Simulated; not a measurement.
Level of theory: DFT PBE, scalar-relativistic, plane waves, PAW. Settings: cutoff 420 eV, Γ-centred meshes spaced at most about 0.3 Å⁻¹, and about 0.25 Å⁻¹ or finer for metals (2π included), Gaussian smearing. No spin polarisation.

Each guess is relaxed in cell and atoms at zero pressure, on a coarse mesh first where it starts far from rest and then on a converged one. The steps can't lower the symmetry of the start, but it can rise. Energies are static (0 K, no zero-point motion).

Two unrelaxed guesses for Sr2Ge2As:

A.

```yaml
crystal:
  lattice:
    - [4.38076, 0.00000, 0.00000]
    - [-2.19038, 3.79385, 0.00000]
    - [0.00000, 0.00000, 8.56647]
  atoms:
    - { symbol: Sr, position: [0.00000, 0.00000, 0.70553] }
    - { symbol: Sr, position: [0.00000, 0.00000, 0.29447] }
    - { symbol: Ge, position: [0.66667, 0.33333, 0.50000] }
    - { symbol: Ge, position: [0.33333, 0.66667, 0.00000] }
    - { symbol: As, position: [0.66667, 0.33333, 0.00000] }
```

B.

```yaml
crystal:
  lattice:
    - [4.21553, 0.00000, 0.00000]
    - [-2.10777, 3.65076, 0.00000]
    - [0.00000, 0.00000, 7.39322]
  atoms:
    - { symbol: Sr, position: [0.33333, 0.66667, 0.29000] }
    - { symbol: Sr, position: [0.66667, 0.33333, 0.71000] }
    - { symbol: Ge, position: [0.33333, 0.66667, 0.62000] }
    - { symbol: Ge, position: [0.66667, 0.33333, 0.38000] }
    - { symbol: As, position: [0.00000, 0.00000, 0.00000] }
```

**Question.** Where do they end, and which end is lower?

**Answer.** B ends lower, by 282 meV/atom. A: P-6m2 at 28.5 Å³/atom → P-6m2 at 30.6 Å³/atom; B: P-3m1 at 22.8 Å³/atom → P-3m1 at 30.0 Å³/atom. Counting As or Ge atoms around Sr (for each partner element, those within 1.25 times its shortest distance or 1.15 times the sum of covalent radii, where it is the nearest in units of that sum or under 1.3), the end of A has Sr 9 and the end of B has Sr 7. End of A. Conventional cell: a = 4.404 Å, c = 9.099 Å. Around Sr lie 6 Ge at 3.37–3.46 Å and 3 As at 3.46 Å; Ge on its first site has 6 Sr at 3.37 Å; As is surrounded by 3 Ge at 2.54 Å and 6 Sr at 3.46 Å; 1 more site not described. End of B. Conventional cell: a = 4.281 Å, c = 9.441 Å. Sr is surrounded by 3 As at 3.04 Å and 4 Ge at 3.43–3.49 Å; Ge has 3 Ge at 2.66 Å and 4 Sr at 3.43–3.49 Å; As has 6 Sr at 3.04 Å.

Ends held by symmetry can be saddle points.
